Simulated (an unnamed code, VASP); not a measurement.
**Cross-check of SrO between VASP and the unnamed code**

Wanted: the spread between two codes on one cell, functional and k mesh. The cell is taken from a series of runs on this material, whose earlier steps may have relaxed, scaled, displaced or heated it; both programs get it as it stands.

Main program and level: unnamed code; plane waves, with VASP 6.6.1 beside it; HSE06.

## 1. The starting structure

It takes space group I4/mmm (No. 139, tetragonal). The conventional cell has a = 3.731 Å, b = 3.731 Å, c = 5.047 Å, α = 90.00°, β = 90.00°, γ = 90.00°. Nearest to Sr lie 6 O at 2.52 to 2.64 Å. O has 6 Sr at 2.52 to 2.64 Å nearest. Farther neighbours and most contacts between anions are not listed.

## 2. VASP: single point, HSE06

A single point takes one fixed geometry, so differences don't come from the geometry; what else differs is listed under the comparison.

Lines of VASP's logs that name or quote its potential files are left out.

The run reads the wave functions of an earlier VASP run, which isn't shown here.

INCAR

```
SYSTEM = SrO
PREC = Accurate
ENCUT = 520
EDIFF = 1E-06
NELM = 100
ISMEAR = -1
SIGMA = 0.02
LREAL = .FALSE.
ALGO = Normal
LHFCALC = .TRUE.
AEXX = 0.25
GGA = PE
HFSCREEN = 0.208
LASPH = .TRUE.
NBANDS = 22
PRECFOCK = Fast
LORBIT = 11
LWAVE = .FALSE.
LCHARG = .FALSE.
KPAR = 8
ISIF = 2
```

POSCAR

```
SrO
1.0
    3.7308495200      0.0000000000      0.0000000000
    0.0000000000      3.7308495200      0.0000000000
    0.0000000000      0.0000000000      5.0466187308
Sr O
2 2
Direct
    0.0000000000      0.0000000000      0.0000000000
    0.5000000000      0.5000000000      0.5000000000
    0.0000000000      0.0000000000      0.5000000000
    0.5000000000      0.5000000000      0.0000000000
```

KPOINTS

```
Automatic mesh
0
Gamma
5 5 4
0 0 0
```

Potentials, in the order of the species: Sr_sv and O (PBE family, release 64).

On the command line:

```sh
> mpirun -np 8 vasp_std
```

Numbers of over 12 decimals in the logs are rounded to 6 here.

The program printed:

```text
[banner, memory and clock lines left out]
running    8 mpi-ranks, on    1 nodes
 distrk:  each k-point on    1 cores,    8 groups
 distr:  one band on    1 cores,    1 groups

 POSCAR found type information on POSCAR SrO
 POSCAR found :  2 types and       4 ions
|                                                                             |
|           W    W    AA    RRRRR   N    N  II  N    N   GGGG   !!!           |
|           W    W   A  A   R    R  NN   N  II  NN   N  G    G  !!!           |
|           W    W  A    A  R    R  N N  N  II  N N  N  G       !!!           |
|           W WW W  AAAAAA  RRRRR   N  N N  II  N  N N  G  GGG   !            |
|           WW  WW  A    A  R   R   N   NN  II  N   NN  G    G                |
|           W    W  A    A  R    R  N    N  II  N    N   GGGG   !!!           |
|                                                                             |
|     For optimal performance we recommend to set                             |
|       NCORE = 2 up to number-of-cores-per-socket                            |
|     NCORE specifies how many cores store one orbital (NPAR=cpu/NCORE).      |
|     This setting can greatly improve the performance of VASP for DFT.       |
|     The default, NCORE=1 might be grossly inefficient on modern             |
|     multi-core architectures or massively parallel machines. Do your        |
|     Unfortunately you need to use the default for GW and RPA                |
|     calculations (for HF NCORE is supported but not extensively tested      |
|     yet).                                                                   |
|                                                                             |

 LDA part: xc-table for (Slater+PW92), standard interpolation
 found WAVECAR, reading the header
 POSCAR, INCAR and KPOINTS ok, starting setup
 FFT: planning ... GRIDC
 FFT: planning ... GRID_SOFT
 FFT: planning ... GRID
 reading WAVECAR
 the WAVECAR file was read successfully
 initial charge from wavefunction
 entering main loop
       N       E                     dE             d eps       ncg     rms          rms(c)
DAV:   1    -0.283291162328E+02   -0.28329E+02   -0.62722E-01   798   0.737E+00    0.347E+00
DAV:   2    -0.283273997743E+02    0.17165E-02   -0.58206E-02  1012   0.168E+00    0.174E+00
DAV:   3    -0.283250116003E+02    0.23882E-02   -0.12926E-02   894   0.758E-01    0.792E-01
DAV:   4    -0.283243352752E+02    0.67633E-03   -0.12882E-03   960   0.292E-01    0.446E-01
DAV:   5    -0.283240276706E+02    0.30760E-03   -0.63774E-04  1098   0.176E-01    0.267E-01
DAV:   6    -0.283239624705E+02    0.65200E-04   -0.73753E-05  1312   0.736E-02    0.156E-01
DAV:   7    -0.283239390020E+02    0.23469E-04   -0.28227E-05  1206   0.427E-02    0.836E-02
DAV:   8    -0.283239352595E+02    0.37425E-05   -0.10427E-05  1108   0.242E-02    0.476E-02
DAV:   9    -0.283239345057E+02    0.75375E-06   -0.23331E-06   820   0.139E-02
   1 F= -.28323935E+02 E0= -.28323935E+02  d E =-.363335E-10
```

OUTCAR, selected parts (step 2):

```text
ion  position               nearest neighbor table
   1  0.000  0.000  0.000-   3 2.52   3 2.52   4 2.64   4 2.64   4 2.64   4 2.64   2 3.65   2 3.65
                             2 3.65   2 3.65   2 3.65   2 3.65   2 3.65   2 3.65
   2  0.500  0.500  0.500-   4 2.52   4 2.52   3 2.64   3 2.64   3 2.64   3 2.64   1 3.65   1 3.65
                             1 3.65   1 3.65   1 3.65   1 3.65   1 3.65   1 3.65
   3  0.000  0.000  0.500-   1 2.52   1 2.52   2 2.64   2 2.64   2 2.64   2 2.64
   4  0.500  0.500  0.000-   2 2.52   2 2.52   1 2.64   1 2.64   1 2.64   1 2.64

  LATTYP: Found a simple tetragonal cell.
 ALAT       =     3.7308495200
 C/A-ratio  =     1.3526728172

 Subroutine GETGRP returns: Found 16 space group operations
 (whereof 16 operations were pure point group operations)

The static configuration has the point symmetry D_4h.

 Found     18 irreducible k-points:

   k-points           NKPTS =     18   k-points in BZ     NKDIM =    100   number of bands    NBANDS=     22

   dimension x,y,z NGX =    28 NGY =   28 NGZ =   40
   dimension x,y,z NGXF=    56 NGYF=   56 NGZF=   80

   ENCUT  =  520.0 eV  38.22 Ry    6.18 a.u.   6.94  6.94  9.38*2*pi/ulx,y,z

   NELECT =      32.0000    total number of electrons

 k-points in reciprocal lattice and weights: Automatic mesh
   0.00000000  0.00000000  0.00000000       0.010
   0.20000000  0.00000000  0.00000000       0.040
   0.40000000  0.00000000  0.00000000       0.040
   0.20000000  0.20000000  0.00000000       0.040
   0.40000000  0.20000000  0.00000000       0.080
   0.40000000  0.40000000  0.00000000       0.040
   0.00000000  0.00000000  0.25000000       0.020
   0.20000000  0.00000000  0.25000000       0.080
   0.40000000  0.00000000  0.25000000       0.080
[...]
0.40000000  0.20000000  0.50000000       0.080
   0.40000000  0.40000000  0.50000000       0.040

  exchange ACFDT corr.  =         0.00000000  see jH, gK, PRB 81, 115126

 average (electrostatic) potential at core
       1 -32.4693       2 -32.4693       3 -64.5872       4 -64.5873

 E-fermi :   0.9239

 k-point     1 :       0.0000    0.0000    0.0000
  band No.  band energies     occupation
    ...
     12       0.2831      2.00000
     13       0.2831      2.00000
     14       0.4199      2.00000
     15       0.4199      2.00000
     16       0.5372      2.00000
     17       5.0915      0.00000
     18       5.6284      0.00000
     19       8.1448      0.00000
     20       8.1448      0.00000
     21       8.4747      0.00000
    ...

 k-point     2 :       0.2000    0.0000    0.0000
  band No.  band energies     occupation
    ...
     12      -0.2799      2.00000
     13      -0.0106      2.00000
     14       0.0608      2.00000
     15       0.0784      2.00000
     16       0.4497      2.00000
     17       6.0763      0.00000
     18       6.7569      0.00000
     19       7.8094      0.00000
     20       8.4990      0.00000
     21       9.2426      0.00000
    ...

 k-point     3 :       0.4000    0.0000    0.0000
  band No.  band energies     occupation
    ...
     12      -1.0683      2.00000
     13      -0.4556      2.00000
     14      -0.4470      2.00000
     15       0.1055      2.00000
     16       0.2510      2.00000
     17       7.7770      0.00000
     18       8.1517      0.00000
     19       8.5577      0.00000
     20       8.6619      0.00000
     21       9.5152      0.00000
    ...

  Total       -1.4108773     -1.4108773      0.9915798      0.0000000      0.0000000      0.0000000
  in kB      -32.1798383    -32.1798383     22.6163380      0.0000000      0.0000000      0.0000000
  external PRESSURE =     -13.9144462 kB  Pullay stress =       0.0000000 kB

  energy-cutoff  :      520.00
  volume of cell :       70.25
      direct lattice vectors                 reciprocal lattice vectors
     3.730849520  0.000000000  0.000000000     0.268035469  0.000000000  0.000000000
     0.000000000  3.730849520  0.000000000     0.000000000  0.268035469  0.000000000
     0.000000000  0.000000000  5.046618731     0.000000000  0.000000000  0.198152477

 POSITION                                       TOTAL-FORCE (eV/Angst)
 -----------------------------------------------------------------------------------
      0.00000      0.00000      0.00000        -0.000000     -0.000000      0.000000
      1.86542      1.86542      2.52331        -0.000000     -0.000000      0.000000
      0.00000      0.00000      2.52331        -0.000000     -0.000000      0.000000
      1.86542      1.86542      0.00000         0.000000      0.000000      0.000000
 -----------------------------------------------------------------------------------
    total drift:                               -0.000001      0.000003      0.000001

  FREE ENERGIE OF THE ION-ELECTRON SYSTEM (eV)
  ---------------------------------------------------
  free  energy   TOTEN  =       -28.3239345057 eV

  energy  without entropy=      -28.3239345057  energy(sigma->0) =      -28.32393451

 total charge
# of ion       s       p       d       tot
------------------------------------------
    1        2.012   5.857   0.217   8.085
    2        2.012   5.857   0.217   8.085
    3        1.554   3.444   0.000   4.998
    4        1.554   3.444   0.000   4.998
--------------------------------------------------
tot          7.132  18.602   0.433  26.167

[... 3 further parts left out ...]
```

The run ends at a pressure of -1.39 GPa.

[end of part 1 of 2]

[Lines on the potential files, build, host, timing and source positions are cut from VASP's logs without a mark.]

[Logs are printed without paths, hosts, clocks, repeated set-up lines and the standing remarks that a program may print on its own settings, such as how far it seeks lower states.]

[Hosts, paths, dates, database ids (printed as entryN), source tags and the programs' standing remarks are cut or masked in the printed files.]

[VASP runs that did not converge can be left out without a line of their own.]
